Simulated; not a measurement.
Single point with r2SCAN, no spin polarisation. Cutoff 500 eV, PAW datasets, 6×6×6 Γ-centred k mesh, fermi-dirac filling (width 0.1 eV). The cell carries a charge of -1 e on a uniform background.

Computed maps in the lattice plane spanned by a (left to right, 5.85 Å, 18 points from zero) and b (bottom to top, 5.85 Å, 18 points from zero), 62° apart, at height 0.250 along c. The fields are smooth PAW ones with compensation charges, not the true ones near nuclei.

Valence density. Digits on a logarithmic scale: 0 up to 0.03 e/Å³, each further digit a factor of 1.6, 9 from 1.3 e/Å³ up:
```
357776555433577522
346776433323799962
235665422112699995
223555421000499997
312344320000159997
200122220000014675
210013443100000233
321115898410000123
443225999941000134
565324999983001235
666532599994222235
677542259984234445
788753224553245566
888865432211245677
876887553210135677
885688765310023567
688788766421012345
568887665432232233
```

ELF. Ten even steps from '0' (0.01) to '9' (0.68):
```
136885236610377200
036774102300688940
037986200000683592
006898510000296387
001565310000049887
000000000000002663
000000110000000000
221003888300000001
886104967930000036
898500862780000026
688610496681011003
577420048981035212
799520000430058645
878852210000069878
930485465100058978
950089788610016766
585379789820000333
159987568820000001
```

Question: The cell is Na$_{2}$SO$_{4}$. Which atoms lie within 0.2 Å of this plane, and where (fractions of a and b)?

Answer: S at (0.12, 0.12), Na at (0.44, 0.44), Na at (0.81, 0.81). The whole cell:
```yaml
crystal:
  lattice:
    - [-3.00880, 0.00000, 5.01368]
    - [3.00880, 0.00000, 5.01368]
    - [3.00880, 6.21099, 0.00000]
  atoms:
    - { symbol: S, position: [0.12500, 0.12500, 0.25000] }
    - { symbol: S, position: [0.87500, 0.87500, 0.75000] }
    - { symbol: O, position: [0.30360, 0.13860, 0.10180] }
    - { symbol: O, position: [0.13860, 0.30360, 0.39820] }
    - { symbol: O, position: [0.25960, 0.79820, 0.39820] }
    - { symbol: O, position: [0.79820, 0.25960, 0.10180] }
    - { symbol: O, position: [0.69640, 0.86140, 0.89820] }
    - { symbol: O, position: [0.86140, 0.69640, 0.60180] }
    - { symbol: O, position: [0.74040, 0.20180, 0.60180] }
    - { symbol: O, position: [0.20180, 0.74040, 0.89820] }
    - { symbol: Na, position: [0.44100, 0.44100, 0.25000] }
    - { symbol: Na, position: [0.80900, 0.80900, 0.25000] }
    - { symbol: Na, position: [0.55900, 0.55900, 0.75000] }
    - { symbol: Na, position: [0.19100, 0.19100, 0.75000] }
```

Origin: a known structure type with other elements, at an estimated volume, so it need not be a known compound. Caveats: odd electron count without spin polarisation, so a magnetic state may lie lower; atoms or cell far from equilibrium; charged cell with a uniform background.

The run behind this (14 atoms in its input) took 3.1 min of wall time on one thread of AMD EPYC 7R13 (Zen 3). Command: `dft run input.yaml --threads 1 --pin off --max-ram 2560MiB --backend cpu --events-out ev --progress --plain --runs-dir out`. The host was shared with other jobs. The program was a development build.
